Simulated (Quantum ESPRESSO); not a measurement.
# 2H-WS2, 2 layers, AA' stacking, stepped through the field along the normal, part 2 of 4

Wanted: a table for 2H-WS2, 2 layers, AA' stacking against the field along the normal, and what can be fitted to it.

Quantum ESPRESSO 7.5; plane-wave DFT, PBE, PseudoDojo fully relativistic norm-conserving pseudopotentials.

So far. Step 2 (Relaxing cell and ions of the reference):  The last row is no step: it is a fresh SCF in the final cell with a new plane-wave basis, +2 meV from the row before.

**3. SCF with pw.x, 0 V/Å**

The self-consistent run of this member.

Level of this step: plane-wave DFT, PBE, PseudoDojo fully relativistic norm-conserving pseudopotentials (Quantum ESPRESSO 7.5).

The input, m0.scf.in:

```
&control
  prefix = 'm0.scf'
  outdir = './out'
  pseudo_dir = './pseudo'
  calculation = 'scf'
  tprnfor = .true.
  tefield = .true.
  dipfield = .true.
/
&system
  ibrav = 0
  nat = 6
  ntyp = 2
  ecutwfc = 62
  ecutrho = 248
  occupations = 'smearing'
  smearing = 'fd'
  degauss = 0.002
  edir = 3
  emaxpos = 0.97
  eopreg = 0.04
  eamp = 0.0
  noncolin = .true.
  lspinorb = .true.
  nbnd = 58
/
&electrons
  conv_thr = 1e-09
  mixing_beta = 0.4
  electron_maxstep = 120
  mixing_mode = 'plain'
/
ATOMIC_SPECIES
  S   32.0600  S.dojo-fr-pbe-0.4-standard.upf
  W   183.8400  W.dojo-fr-pbe-0.4-standard.upf
CELL_PARAMETERS angstrom
  3.15870106900000 0.00000000000000 0.00000000000000
  -1.57935053400000 2.73551536900000 0.00000000000000
  0.00000000000000 0.00000000000000 27.15124046500000
ATOMIC_POSITIONS crystal
  S   0.333333333300 0.666666666700 0.329045400500
  W   0.000000000000 0.000000000000 0.387145221200
  S   0.333333333300 0.666666666700 0.445187150600
  S   0.000000000000 0.000000000000 0.554812849400
  W   0.333333333300 0.666666666700 0.612854778800
  S   0.000000000000 0.000000000000 0.670954599500
K_POINTS automatic
  6 6 1 0 0 0
```

On the command line:

```sh
$ OMP_NUM_THREADS=1 mpirun -n 4 pw.x -nk 2 -in m0.scf.in > m0.scf.out
```

What it wrote:

```text
[banner, memory and clock lines left out]
Program PWSCF v.7.5 starts
[citation notice left out]

[...]
bravais-lattice index     =            0
     lattice parameter (alat)  =       5.9691  a.u.
     unit-cell volume          =    1583.1934 (a.u.)^3
     number of atoms/cell      =            6
     number of atomic types    =            2
     number of electrons       =        52.00
     number of Kohn-Sham states=           58
     kinetic-energy cutoff     =      62.0000  Ry
     charge density cutoff     =     248.0000  Ry
     scf convergence threshold =      1.0E-09
     mixing beta               =       0.4000
     number of iterations used =            8  plain     mixing
     Exchange-correlation= PBE
                           (   1   4   3   4   0   0   0)
     Non magnetic calculation with spin-orbit

[...]
PseudoPot. # 1 for S  read from file:
     ./pseudo/S.dojo-fr-pbe-0.4-standard.upf
     Pseudo is Norm-conserving + core correction, Zval =  6.0
     Generated using ONCVPSP code by D. R. Hamann
     Using radial grid of 1146 points, 10 beta functions with:
                l(1) =   0
                l(2) =   0
                l(3) =   1
                l(4) =   1
                l(5) =   1
                l(6) =   1
                l(7) =   2
                l(8) =   2
                l(9) =   2
               l(10) =   2

     PseudoPot. # 2 for W  read from file:
     ./pseudo/W.dojo-fr-pbe-0.4-standard.upf
     Pseudo is Norm-conserving + core correction, Zval = 14.0
     Generated using ONCVPSP code by D. R. Hamann
     Using radial grid of 1396 points, 14 beta functions with:
                l(1) =   0
                l(2) =   0
                l(3) =   1
                l(4) =   1
                l(5) =   1
                l(6) =   1
                l(7) =   2
                l(8) =   2
                l(9) =   2
               l(10) =   2
               l(11) =   3
               l(12) =   3
               l(13) =   3
               l(14) =   3

     atomic species   valence    mass     pseudopotential
     S                 6.00    32.06000     S ( 1.00)
     W                14.00   183.84000     W ( 1.00)

     No symmetry found

[...]
number of k points=    20  Fermi-Dirac smearing, width (Ry)=  0.0020
[...]
Dense  grid:   104063 G-vectors     FFT dimensions: (  30,  30, 270)

     Initial potential from superposition of free atoms

     starting charge      51.9988, renormalised to      52.0000

     negative rho (up, down):  7.055E-05 0.000E+00

     Adding external electric field

     Computed dipole along edir(3) :
        Dipole                0.0000 Ry au,          0.0000 Debye
        Dipole field          0.0000 Ry au,

        Potential amp.       -0.0000 Ry
        Total length         49.2561 bohr

     Starting wfcs are   72 randomized atomic wfcs

     per-process dynamical memory:   207.6 Mb

     Self-consistent Calculation

     iteration #  1     ecut=    62.00 Ry     beta= 0.40
     Davidson diagonalization with overlap
     ethr =  1.00E-02,  avg # of iterations =  2.0

     Threshold (ethr) on eigenvalues was too large:
     Diagonalizing with lowered threshold

     Davidson diagonalization with overlap
     ethr =  2.70E-04,  avg # of iterations =  4.5

     negative rho (up, down):  3.786E-05 0.000E+00

     Adding external electric field

     Computed dipole along edir(3) :
        Dipole               -0.0002 Ry au,         -0.0006 Debye
        Dipole field         -0.0000 Ry au,

        Potential amp.        0.0002 Ry
        Total length         49.2561 bohr

     total energy              =    -392.62264795 Ry
     estimated scf accuracy    <       0.17689024 Ry

     iteration #  2     ecut=    62.00 Ry     beta= 0.40
[...]
negative rho (up, down):  1.569E-05 0.000E+00

[...]
Dipole                0.0006 Ry au,          0.0016 Debye
[...]
total energy              =    -392.63517435 Ry
     estimated scf accuracy    <       0.02688641 Ry

     iteration #  3     ecut=    62.00 Ry     beta= 0.40
[...]
negative rho (up, down):  9.830E-06 0.000E+00

[...]
Dipole               -0.0008 Ry au,         -0.0021 Debye
[...]
total energy              =    -392.64130863 Ry
     estimated scf accuracy    <       0.00741881 Ry

     iteration #  4     ecut=    62.00 Ry     beta= 0.40
[...]
negative rho (up, down):  5.999E-06 0.000E+00

[...]
Dipole                0.0012 Ry au,          0.0031 Debye
[...]
total energy              =    -392.64174459 Ry
     estimated scf accuracy    <       0.00488845 Ry

     iteration #  5     ecut=    62.00 Ry     beta= 0.40
[...]
negative rho (up, down):  5.914E-07 0.000E+00

[...]
Dipole               -0.0008 Ry au,         -0.0021 Debye
[...]
total energy              =    -392.64227078 Ry
     estimated scf accuracy    <       0.00295799 Ry

     iteration #  6     ecut=    62.00 Ry     beta= 0.40
[...]
negative rho (up, down):  1.636E-07 0.000E+00

[...]
Dipole                0.0012 Ry au,          0.0029 Debye
[...]
total energy              =    -392.64245098 Ry
     estimated scf accuracy    <       0.00107504 Ry

[...]
iteration # 13     ecut=    62.00 Ry     beta= 0.40
[...]
Dipole               -0.0000 Ry au,         -0.0000 Debye
[...]
total energy              =    -392.64259662 Ry
     estimated scf accuracy    <       0.00000007 Ry

     iteration # 14     ecut=    62.00 Ry     beta= 0.40
[...]
Dipole               -0.0000 Ry au,         -0.0001 Debye
[...]
total energy              =    -392.64259661 Ry
     estimated scf accuracy    <       0.00000004 Ry

     iteration # 15     ecut=    62.00 Ry     beta= 0.40
[...]
Dipole               -0.0000 Ry au,         -0.0000 Debye
[...]
total energy              =    -392.64259662 Ry
     estimated scf accuracy    <          2.8E-09 Ry

     iteration # 16     ecut=    62.00 Ry     beta= 0.40
[...]
Dipole                0.0001 Ry au,          0.0001 Debye
[...]
End of self-consistent calculation

          k = 0.0000 0.0000 0.0000 ( 13107 PWs)   bands (ev):

   -71.8534 -71.8534 -71.8534 -71.8534 -43.2317 -43.2317 -43.2317 -43.2317
   -33.5224 -33.5224 -33.5224 -33.5224 -33.3516 -33.3516 -33.3516 -33.3516
   -12.9803 -12.9803 -12.8490 -12.8490 -11.3994 -11.3994 -11.1659 -11.1659
    -4.8145  -4.8145  -4.2506  -4.2506  -1.0275  -1.0275  -1.0203  -1.0203
    -0.8669  -0.8669  -0.7469  -0.7469  -0.7112  -0.7112   0.2248   0.2248
     0.2358   0.2358   0.3414   0.3414   0.4574   0.4574   0.4886   0.4886
     1.6423   1.6423   2.3435   2.3435   4.7719   4.7719   4.7769   4.7777
     4.8369   4.8371

          k = 0.0000 0.1925 0.0000 ( 13115 PWs)   bands (ev):

   -71.8487 -71.8487 -71.8487 -71.8487 -43.2490 -43.2490 -43.2490 -43.2489
   -33.5378 -33.5378 -33.5376 -33.5376 -33.4188 -33.4188 -33.4187 -33.4187
   -12.5291 -12.5291 -12.3989 -12.3989 -11.2134 -11.2134 -11.0085 -11.0085
    -4.2997  -4.2997  -3.7429  -3.7429  -1.9271  -1.9271  -1.8933  -1.8933
    -1.5442  -1.5442  -1.0510  -1.0510  -0.4795  -0.4794  -0.4560  -0.4560
    -0.2469  -0.2469  -0.2203  -0.2203   0.3346   0.3346   0.7155   0.7155
     1.4506   1.4506   1.6830   1.6830   4.1489   4.1489   4.3974   4.3974
     4.6394   4.6395

[...]
the Fermi energy is     2.9793 ev

!    total energy              =    -392.64259662 Ry
     estimated scf accuracy    <          6.2E-10 Ry
     smearing contrib. (-TS)   =      -0.00000000 Ry
     internal energy E=F+TS    =    -392.64259662 Ry

     The total energy is F=E-TS. E is the sum of the following terms:
     one-electron contribution =   -3325.43772555 Ry
     hartree contribution      =    1666.41709841 Ry
     xc contribution           =     -92.04782565 Ry
     ewald contribution        =    1358.42585616 Ry
     electric field correction =       0.00000000 Ry

     convergence has been achieved in  16 iterations

     Forces acting on atoms (cartesian axes, Ry/au):

     atom    1 type  1   force =    -0.00000001    0.00000003   -0.00421057
     atom    2 type  2   force =    -0.00000000   -0.00000007   -0.00291525
     atom    3 type  1   force =    -0.00000005   -0.00000003   -0.00041670
     atom    4 type  1   force =     0.00000003    0.00000001    0.00041853
     atom    5 type  2   force =     0.00000005    0.00000002    0.00291107
     atom    6 type  1   force =    -0.00000002    0.00000003    0.00421292

     Total force =     0.007266     Total SCF correction =     0.000143

[...]
```

Elapsed: 6.2 min, on 4 MPI ranks of Arm Neoverse V1, shared host; peak memory 1.3 GiB; 25 min of CPU time.

Numbers from this step:

| Property | Result |
| --- | --- |
| free energy | -5342.1747 eV |
| Fermi energy | 2.979 eV |
| dipole along the normal | 2.08e-5 e·Å |
| valence top, on the run's zero | 2.343 eV |
| conduction bottom, on the run's zero | 3.668 eV |
| gap by band count | 1.324 eV |

**4. Electrostatic potential, 0 V/Å**

plot_num = 11 writes the bare and Hartree potential, from which vacuum levels or, in a crystal, the mean potential are read.

The input, m0.pot.in:

```
&inputpp
  prefix = 'm0.scf'
  outdir = './out'
  filplot = 'm0.pot.dat'
  plot_num = 11
/
```

On the command line:

```sh
$ OMP_NUM_THREADS=1 mpirun -n 4 pp.x -in m0.pot.in > m0.pot.out
```

What it wrote:

```text
[banner, memory and clock lines left out]
Program POST-PROC v.7.5 starts

          URL

     ./out/m0.scf.save/

     IMPORTANT: XC functional enforced from input :
     Exchange-correlation= PBE
                           (   1   4   3   4   0   0   0)
     Any further DFT definition will be discarded
     Please, verify this is what you really want

     Adding external electric field

     Computed dipole along edir(3) :
        Dipole                0.0001 Ry au,          0.0001 Debye
        Dipole field          0.0000 Ry au,

        Potential amp.       -0.0000 Ry
        Total length         49.2561 bohr

     Calling punch_plot, plot_num =  11

     Adding external electric field

     Computed dipole along edir(3) :
        Dipole                0.0001 Ry au,          0.0001 Debye
        Dipole field          0.0000 Ry au,

        Potential amp.       -0.0000 Ry
        Total length         49.2561 bohr

     Writing data to file  m0.pot.dat
     Message from routine chdens:
     namelist plot not found or invalid, exiting
```

Run time: 0.85 s. Hardware: 4 MPI ranks; peak memory 0.06 GiB; 3.1 s of CPU time.

This step gave:

```
slope of the potential above                                          : 1.90e-5 eV/Å
upper vacuum line continued to the top atoms, over the valence top    : 5.269 eV
slope of the potential below                                          : -1.37e-5 eV/Å
lower vacuum line continued to the bottom atoms, over the valence top : 5.270 eV
vacuum level at the upper face over the valence top of the mesh       : 5.269 eV
vacuum level at the lower face over the valence top of the mesh       : 5.270 eV
```

The potential energy, planar mean oscillates, so the rows of the table below give means over windows of 1.96 Å about each position, cut where the curve ends. Its maxima inside the range that stand out by 2 % of the span (Å: eV): 9.7: -6.82, 11.5: -6.86, 13.6: 4.34, 15.7: -6.86, 17.5: -6.82. Its minima: 8.9: -14.3, 10.6: -37.2, 12.1: -14.3, 15.1: -14.3, 16.6: -37.2, 18.2: -14.3.

Electrostatic potential energy of an electron, with the sawtooth; zero at the highest filled level of the SCF mesh. The potential energy, planar mean by z; means over each step:

```csv
z (Å),"potential energy, planar mean (eV)"
0.98,5.27
2.94,5.27
4.90,5.27
6.86,5.00
8.82,-6.89
10.78,-19.2
12.74,-3.58
14.70,-5.49
16.66,-19.0
18.62,-5.19
20.58,5.16
22.54,5.27
24.50,5.27
26.46,5.27
```

(Continued in part 3 of 4.)

[Logs are printed without paths, hosts, clocks, repeated set-up lines and the standing remarks that a program may print on its own settings, such as how far it seeks lower states.]

[Hosts, paths, dates, database ids (printed as entryN), source tags and the programs' standing remarks are cut or masked in the printed files.]

[Maps of the electrostatic potential energy from the unnamed code leave out the sawtooth potential of an applied field or a dipole correction, so their vacuum need not be flat; planar profiles and work functions include it.]
